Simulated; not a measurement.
Level of theory: DFT PBE, scalar-relativistic, plane waves, PAW. All cells share a 420 eV cutoff and Γ-centred k meshes spaced about 0.3 Å⁻¹ or finer (0.25 for metals, 2π included). No spin polarisation in the final relaxations.

Temperature and zero-point effects are left out. All come from trial cells, and lower structures may exist.

**Question.** These unrelaxed guesses for Te2As are each relaxed within their symmetry. Order them by the energy at which they end, lowest first.
A.

```xyz
6
Lattice="5.5250 -1.9950 0.0000 5.5250 1.9950 0.0000 -4.5114 0.0000 8.0065" Properties=species:S:1:pos:R:3 pbc="T T T"
Te   -0.8370    0.0000    4.2114
Te    7.3756    0.0000    3.7951
Te    3.9925    0.0000    0.8567
Te    2.5461    0.0000    7.1498
As    0.8285    0.0000    1.5693
As    5.7101    0.0000    6.4372
```

B.

```xyz
3
Lattice="3.9328 -1.9231 0.0000 3.9328 1.9231 0.0000 -0.7634 0.0000 6.7908" Properties=species:S:1:pos:R:3 pbc="T T T"
Te    4.9014    0.0000    1.5838
Te    2.2009    0.0000    5.2070
As    0.0000    0.0000    0.0000
```

C.

```xyz
3
Lattice="3.5735 0.0000 0.0000 0.0000 4.7217 0.0000 0.0000 0.0000 6.3102" Properties=species:S:1:pos:R:3 pbc="T T T"
Te    0.0000    0.0000    1.8151
Te    0.0000    0.0000    4.4950
As    1.7868    0.0000    3.1551
```

D.

```xyz
3
Lattice="3.9883 -2.2606 0.0000 3.9883 2.2606 0.0000 -0.5147 0.0000 5.0047" Properties=species:S:1:pos:R:3 pbc="T T T"
Te    4.9792    0.0000    4.7139
Te    2.4826    0.0000    0.2908
As    0.0000    0.0000    0.0000
```

**Answer.** A (ends in C2/m, 0 meV/atom), D (ends in P-3m1, anti-cadmium iodide type, 14 meV/atom), C (ends in Pmmm, 27 meV/atom), B (ends in C2/m, 38 meV/atom). Even the lowest end lies +0.05 eV/atom against the elements.

The k mesh leaves some 4 meV/atom of noise in the energy of each metallic cell. No dispersion correction is applied, so the spacing and binding between layers, chains or molecules are poorly described (C2/m at 30.4 Å³/atom, Pmmm, C2/m at 29.3 Å³/atom), and this can change margins and order among such cells. Spin–orbit coupling, which can matter for Te, is left out. In P-3m1, Pmmm, C2/m at 29.3 Å³/atom an odd number of electrons in the primitive cell allows no gap without spin; a larger cell or a magnetic state could open one. A magnetic state wasn't ruled out in cells without spin, among them P-3m1, Pmmm, C2/m at 29.3 Å³/atom. Cells relaxed within their symmetry can be saddle points. Some types were kept out of the candidates beforehand, so the set may lack a known form.

Run times: 8 of the runs behind this (PBE cell relaxation; inputs of 3 to 6 atoms) took 38 s to 5.5 min of wall time each (median 3.2 min), on one thread of Intel Xeon at 2.7 GHz. Launch command: `dft run input.yaml --threads 1 --pin off --max-ram 2560MiB --backend cpu --events-out ev --progress --plain --runs-dir out`. The hosts were shared, so the times are rough. The program was a development build.
